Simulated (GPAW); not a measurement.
# HgS (P-6m2) in GPAW: a series of runs

Runs on HgS. Level: PBEh(alpha). Tasks: single point.

Everything below comes from runs of GPAW 26.7.0. Logs are shortened: lines on timing, memory, paths and dates and some standing lists are left out, and cuts for length are marked. The log counts tension as positive stress, the text compression.

**1. The crystal as given**

Symmetry: P-6m2, No. 187, hexagonal system. Conventional cell: a = 3.646 Å, b = 3.646 Å, c = 5.865 Å, α = 90.00°, β = 90.00°, γ = 120.00°. Around Hg (site symmetry -6m2) lie 6 S at 3.61 Å and 6 Hg at 3.65 Å. S (site symmetry -6m2) is surrounded by 6 Hg at 3.61 Å and 6 S at 3.65 Å.

The cell was built by a generator and needn't be a form met in nature.

**2. Single point, PBEh(alpha)**

Input file run.py:

```python
from ase.dft.bandgap import bandgap
from ase.io import read, write
from ase.parallel import parprint
from gpaw import GPAW, PW

atoms = read('POSCAR')

calc = GPAW(mode=PW(450),
            xc={'name': '0.650_GGA_X_PBE+1.0_GGA_C_PBE', 'fraction': 0.35, 'omega': 0.0, 'backend': 'pw'},
            kpts={'size': (3, 3, 2), 'gamma': True},
            occupations={'name': 'fermi-dirac', 'width': 0.05},
            nbands=14,
            convergence={'density': 1e-05, 'energy': 1e-05},
            maxiter=60,
            txt='gpaw.txt')
atoms.calc = calc
energy = atoms.get_potential_energy()
calc.write('gs.gpw')
write('result.traj', atoms)
parprint(f'Energy: {energy:.6f} eV')
parprint('Fermi level:', round(calc.get_fermi_level(), 4), 'eV')
parprint(f'Gap: {bandgap(calc)[0]:.4f} eV, direct: {bandgap(calc, direct=True)[0]:.4f} eV')
```

Input file POSCAR:

```
HgS
1.0
    3.6461656516      0.0000000000      0.0000000000
   -1.8230828258      3.1576720806      0.0000000000
    0.0000000000      0.0000000000      5.8649832200
Hg S
1 1
Direct
    0.3333333300      0.6666666700      0.0000000000
    0.6666666633      0.3333333367      0.5000000000
```

Potentials or basis: GPAW PAW data sets (gpaw-data 1.2.1), pw.

Launch:

```sh
OMP_NUM_THREADS=1 mpirun -n 4 gpaw python run.py
```

gpaw.txt:

```text
__  _  _
 | _ |_)|_||  |
 |__||  | ||/\| - 26.7.0

Input parameters:
  mode=PW(ecut=450.00000000000006),
  convergence={'density': 1e-05, 'energy': 1e-05},
  kpts=MonkhorstPack(size=(3, 3, 2), gamma=True),
  maxiter=60,
  nbands=14,
  occupations=Occupations(name='fermi-dirac', width=0.05),
  xc=XC(name='0.650_GGA_X_PBE+1.0_GGA_C_PBE', fraction=0.35, omega=0.0, backend='pw')

Diagonalizing LCAO Hamiltonian
Converting LCAO to pw mode

           S

        Hg

Atoms  # Å, Bohr magnetons
|   | symbol |         x |        y |        z |    initial magnetic moments |
|---|--------|-----------|----------|----------|-----------------------------|
| 0 |     Hg | -0.000000 | 2.105115 | 0.000000 | ( 0.0000,  0.0000,  0.0000) |
| 1 |      S |  1.823083 | 1.052557 | 2.932492 | ( 0.0000,  0.0000,  0.0000) |

Unit cell  # Å
| periodic |         x |        y |        z |  lengths |     angles |
|----------|-----------|----------|----------|----------|------------|
|      yes |  3.646166 | 0.000000 | 0.000000 | 3.646166 |  90.000000 |
|      yes | -1.823083 | 3.157672 | 0.000000 | 3.646166 |  90.000000 |
|      yes |  0.000000 | 0.000000 | 5.864983 | 5.864983 | 120.000000 |

Number of symmetries: 12
Symmetry operations  # r_c * U_cc + t_c -> r_c
|    | kind |            matrix            |
|----|------|------------------------------|
|  0 |  σ   |  1, 1, 0,  0,-1, 0,  0, 0, 1 |
|  1 |  C2  |  1, 1, 0,  0,-1, 0,  0, 0,-1 |
|  2 |  E   |  1, 0, 0,  0, 1, 0,  0, 0, 1 |
|  3 |  σ   |  1, 0, 0,  0, 1, 0,  0, 0,-1 |
|  4 |  C3  |  0, 1, 0, -1,-1, 0,  0, 0, 1 |
|  5 |  S3  |  0, 1, 0, -1,-1, 0,  0, 0,-1 |
|  6 |  σ   |  0,-1, 0, -1, 0, 0,  0, 0, 1 |
|  7 |  C2  |  0,-1, 0, -1, 0, 0,  0, 0,-1 |
|  8 |  σ   | -1, 0, 0,  1, 1, 0,  0, 0, 1 |
|  9 |  C2  | -1, 0, 0,  1, 1, 0,  0, 0,-1 |
| 10 |  C3  | -1,-1, 0,  1, 0, 0,  0, 0, 1 |
| 11 |  S3  | -1,-1, 0,  1, 0, 0,  0, 0,-1 |

BZ-sampling:
  Number of BZ points: 18
  Number of IBZ points: 6

  Monkhorst-Pack size: [3, 3, 2]
  Monkhorst-Pack shift: [0.0, 0.0, 0.25]

K-points  # in reciprocal-cell coordinates
|   |                                coordinates |     weight |
|---|--------------------------------------------|------------|
| 0 | (  0.00000000,   0.00000000,   0.00000000) | 0.05555556 |
| 1 | (  0.00000000,   0.00000000,   0.50000000) | 0.05555556 |
| 2 | (  0.33333333,   0.00000000,   0.00000000) | 0.33333333 |
| 3 | (  0.33333333,   0.00000000,   0.50000000) | 0.33333333 |
| 4 | (  0.33333333,   0.33333333,   0.00000000) | 0.11111111 |
| 5 | (  0.33333333,   0.33333333,   0.50000000) | 0.11111111 |

Plane wave coefficients: 1496
Cutoff: 450.00000000000006 eV

Spin-components: 1 (collinear spins)
Bands:           14
Projectors:      11
Spin-degeneracy: 2
Datatype:        complex128

Parallelization:
  kpt:    2
  domain: 2
  band:   1

Density:
  Valence electrons: 24.0
  Components: 1
  Grid points: [18 18 30]
  Charge: 0.0  # |e|

Potential:
  Grid points: [18 18 30]

species:
  Hg:
    name:    Mercury
    Z:       80.0
    valence: 18
    core:    62
    charge:  0.0  # [|e|]
    compensation charges:
      type: gauss
      rc: 0.41  # [Å]
      lmax: 2
    cutoffs:
      filter: 2.17  # [Å]
      core: 2.06  # [Å]
    projectors
    | kind |    occ | energy [eV] | rcut [Å] |
    |------|--------|-------------|----------|
    |   6s |  2.000 |      -6.783 |    1.307 |
    |   5p |  6.000 |     -66.572 |    1.291 |
    |   6p |  0.000 |      -1.056 |    1.291 |
    |   5d | 10.000 |      -9.891 |    1.302 |
    |    s |        |      20.429 |    1.307 |
    |    d |        |      17.320 |    1.302 |

    Using partial waves for Hg as LCAO basis

  S:
    name:    Sulfur
    Z:       16.0
    valence: 6
    core:    10
    charge:  0.0  # [|e|]
    compensation charges:
      type: gauss
      rc: 0.24  # [Å]
      lmax: 2
    cutoffs:
      filter: 1.77  # [Å]
      core: 1.66  # [Å]
    projectors
    | kind |    occ | energy [eV] | rcut [Å] |
    |------|--------|-------------|----------|
    |   3s |  2.000 |     -17.254 |    0.974 |
    |   3p |  4.000 |      -7.008 |    0.979 |
    |    s |        |       9.957 |    0.974 |
    |    p |        |      20.203 |    0.979 |
    |    d |        |       0.000 |    0.900 |

    Using partial waves for S as LCAO basis

Reference energy: -544013.398625  # eV

eigensolver:
  PPCG
  Converge bands: occupied
  niter=2

density mixing:
  MSR1-Mixer
  Pratt-step length: 0.05
  Maximum mixing coefficient: 0.75
  Old densities: 10
  SVD Regularization: 0.005
  Good broyden scale: 1.0
  Trust region scale: 1.0
  Backstep threshold: 4.0
  History deletion threshold: 6.0
  Fourier metric: weight=20.0, sigma=0.015

occupation numbers:
  Fermi-Dirac:
    width: 0.0500  # eV

poisson solver:
  ecut: 3600.0000000000005  # eV

xc functional:
  name: 0.650_GGA_X_PBE+1.0_GGA_C_PBE with 2 nearest neighbor stencil

convergence criteria:
- Maximum integral of absolute [dens]ity change: 1e-05 electrons / valence electron
- Maximum [total energy] change in last 3 cyles: 1e-05 eV / valence electron
- Maximum integral of absolute [eigenst]ate change: 4e-08 eV^2 / valence electron
maximum number of iterations: 60

IBZ(<points: 6, symmetries: 12>)
Occupied bands: 13
SCF iterations
|iter     | |      energy | eigst |  dens |
|---------|-|-------------|-------|-------|
|iter:   1| |-3726.477623 | +0.50 |       |
|iter:   2| |   -3.558261 | +0.04 | -0.77 |
|iter:   3| |   -3.471589 | -0.69 | -1.01 |
|iter:   4| |   -3.687850 | -0.79 | -1.23 |
|iter:   5| |   -4.245624 | -1.85 | -1.45 |
|iter:   6| |   -4.129289 | -1.11 | -1.45 |
|iter:   7| |   -4.945666 | -1.39 | -1.48 |
|iter:   8| |   -4.342391 | -2.28 | -1.27 |
|iter:   9| |   -3.798456 | -0.99 | -1.36 |
|iter:  10| |   -4.137169 | -2.48 | -1.85 |
|iter:  11| |   -4.073940 | -2.73 | -1.77 |
|iter:  12| |   -4.059560 | -1.52 | -1.88 |
|iter:  13| |   -4.055150 | -3.38 | -1.99 |
|iter:  14| |   -4.049148 | -3.49 | -2.20 |
|iter:  15| |   -4.052594 | -4.51 | -2.32 |
|iter:  16| |   -4.046407 | -3.40 | -2.30 |
|iter:  17| |   -4.044427 | -3.22 | -2.52 |
|iter:  18| |   -4.045115 | -4.20 | -3.04 |
|iter:  19| |   -4.045381 | -4.38 | -3.35 |
|iter:  20| |   -4.045870 | -4.44 | -3.18 |
|iter:  21| |   -4.045112 | -4.03 | -2.85 |
|iter:  22| |   -4.045218 | -4.80 | -3.60 |
|iter:  23| |   -4.045240c| -6.03 | -3.88 |
|iter:  24| |   -4.045241c| -6.72 | -3.76 |
|iter:  25| |   -4.045245c| -7.10 | -3.71 |
|iter:  26| |   -4.045228c| -5.54 | -3.63 |
|iter:  27| |   -4.045233c| -7.27 | -4.21 |
|iter:  28| |   -4.045231c| -7.12 | -4.04 |
|iter:  29| |   -4.045231c| -7.11 | -4.39 |
|iter:  30| |   -4.045232c| -7.26 | -5.34c|
|iter:  31| |   -4.045232c| -8.17c| -4.73 |
|iter:  32| |   -4.045231c| -9.11c| -4.60 |
|iter:  33| |   -4.045232c| -9.22c| -4.67 |
|iter:  34| |   -4.045231c| -7.62c| -4.58 |
|iter:  35| |   -4.045231c| -8.03c| -4.94 |
|iter:  36| |   -4.045231c| -9.21c| -5.11c|

Converged in 36 steps
Energy contributions relative to reference atoms: (reference = -544013.398625)

Energy contributions:
  Kinetic:          10.373774
  Coulomb:          -8.950794
  Zero:             -1.764572
  External:          0.000000
  Xc:             3712.231364
  Entropy:          -0.015049
  Spinorbit:         0.000000
  Hybrid_Xc_Cc:     -3535.300613
  Hybrid_Xc_Vc:       -70.072928
  Hybrid_Xc_Vv:      -110.553939
  ----------------------------
  Free energy:      -4.052756
  Extrapolated:     -4.045231

dipole moment: (-0.801185, 0.462565, -20.019240)  # |e|*Ang

Fermi level: 1.424
Eigenvalues  # (at kpt = [0.000, 0.000, 0.000])
| band index |      eig [eV] | occ [0-2] |
|------------|---------------|-----------|
|          0 |       -67.096 |     2.000 |
|        ... |               |           |
|          3 |       -13.084 |     2.000 |
|          4 |        -7.365 |     2.000 |
|          5 |        -7.256 |     2.000 |
|          6 |        -7.256 |     2.000 |
|          7 |        -6.886 |     2.000 |
|          8 |        -6.886 |     2.000 |
|          9 |        -3.752 |     2.000 |
|         10 |        -1.991 |     2.000 |
|         11 |         2.383 |     0.000 |
|         12 |         2.383 |     0.000 |
|         13 |         8.684 |     0.000 |

No gap
No difference between direct/indirect transitions
# Writing to gs.gpw (mode='')
```

It took 8.2 min on 4 MPI ranks of Arm Neoverse V1, shared host; peak memory 0.18 GiB.

What came out:

| Quantity | Value |
| --- | --- |
| Free energy | -4.0528 eV |
| Band gap on the k mesh | none (metal or under the smearing width) |

Caveat: the k mesh is coarse (spacing up to 0.66 Å⁻¹), so the values aren't converged; exact exchange converges slowly with the k mesh, and this mesh is small.

**3. Single point, PBEh(alpha)**

Changes to run.py since step 2:

```diff
@@ -8,3 +8,3 @@
 calc = GPAW(mode=PW(450),
-            xc={'name': '0.650_GGA_X_PBE+1.0_GGA_C_PBE', 'fraction': 0.35, 'omega': 0.0, 'backend': 'pw'},
+            xc={'name': '0.500_GGA_X_PBE+1.0_GGA_C_PBE', 'fraction': 0.5, 'omega': 0.0, 'backend': 'pw'},
             kpts={'size': (3, 3, 2), 'gamma': True},
```

POSCAR is that of step 2.

Potentials or basis: GPAW PAW data sets (gpaw-data 1.2.1), pw.

Launch:

```sh
OMP_NUM_THREADS=1 mpirun -n 4 gpaw python run.py
```

Wall time 8.5 min (4 MPI ranks of Arm Neoverse V1, shared host); peak memory 0.18 GiB.

The run converged. Its results:

```
Free energy            : -4.6268 eV
Band gap on the k mesh : none (metal or under the smearing width)
```

Levels at points of the mesh, in eV from the Fermi level:
```tsv
k point	band 8	band 9	band 10	band 11	band 12	band 13	band 14
(0.00, 0.00, 0.00)	-9.51	-9.51	-5.72	-3.97	1.15	1.15	7.88
(0.00, 0.00, 0.50)	-9.51	-9.51	-7.35	0.88	1.27	1.27	4.48
```

Caveat: the k mesh is coarse (spacing up to 0.66 Å⁻¹), so the values aren't converged; exact exchange converges slowly with the k mesh, and this mesh is small. Spin-orbit coupling is left out, which matters for the levels of Hg.
